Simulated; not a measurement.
LaN under compression and expansion

```cif
data_structure
_symmetry_space_group_name_H-M 'P 1'
_symmetry_Int_Tables_number 1
_cell_length_a 3.9689
_cell_length_b 3.9689
_cell_length_c 3.9689
_cell_angle_alpha 60.000
_cell_angle_beta 60.000
_cell_angle_gamma 60.000
_cell_volume 44.21
loop_
_atom_site_label
_atom_site_type_symbol
_atom_site_fract_x
_atom_site_fract_y
_atom_site_fract_z
_atom_site_occupancy
La1 La 0.00000 0.00000 0.00000 1
N1 N 0.25000 0.25000 0.25000 1
```

The runs use the primitive cell with vectors (0.000, 2.806, 2.806), (2.806, 0.000, 2.806), (2.806, 2.806, 0.000) Å, to which the k mesh refers.

The structure comes from a relaxation in the same program, started in the zincblende type, and has space group F-43m. Whether it is a known phase or the ground state wasn't checked.

No spin–orbit coupling, which matters for the heavy atoms here.

Methods: DFT, PBE, all-electron LAPW, scalar-relativistic; DFT, PBE, PAW with the program's default frozen-core files, scalar-relativistic.

For LAPW: a Γ-centred 11×11×11 k mesh, Fermi–Dirac smearing of 0.05 eV, basis error target 1 meV/atom, no spin polarisation. PAW takes a cutoff of 420 eV at this cell. The runs share mesh, smearing and spin set-up. Plane-wave (PAW) pressures include the program's estimate of the Pulay term.

The cell above is scaled evenly, with fractional coordinates and shape held.

| V/V(cell) | V (Å³/atom) | P, LAPW (GPa) | P, PAW (GPa) | gap on the k mesh, LAPW (eV) | free energy over the lowest listed, PAW (meV/atom) |
| --- | --- | --- | --- | --- | --- |
| 0.9500 | 20.999 | 4.87 | 4.85 | 1.26 | 16.1 |
| 0.9750 | 21.551 | 2.31 | 2.29 | 1.24 | 3.9 |
| 1.0000 | 22.104 | 0.03 | 0.00 | 1.23 | 0.0 |
| 1.0250 | 22.656 | -2.01 | -2.03 | 1.21 | 3.6 |
| 1.0500 | 23.209 | -3.82 | -3.84 | 1.19 | 13.8 |

(1) What do Birch–Murnaghan fits to the pressures give?

## Answers

(1) LAPW: V0 = 22.11 Å³/atom, B0 = 86 GPa, B0′ = 3.6; PAW: V0 = 22.10 Å³/atom, B0 = 86 GPa, B0′ = 3.6.

Time and hardware: 10 timed runs behind this (inputs of 2 atoms) took 4.5 to 28 s of wall time each (median 19 s), on one thread (processor not recorded). The program was a development build.
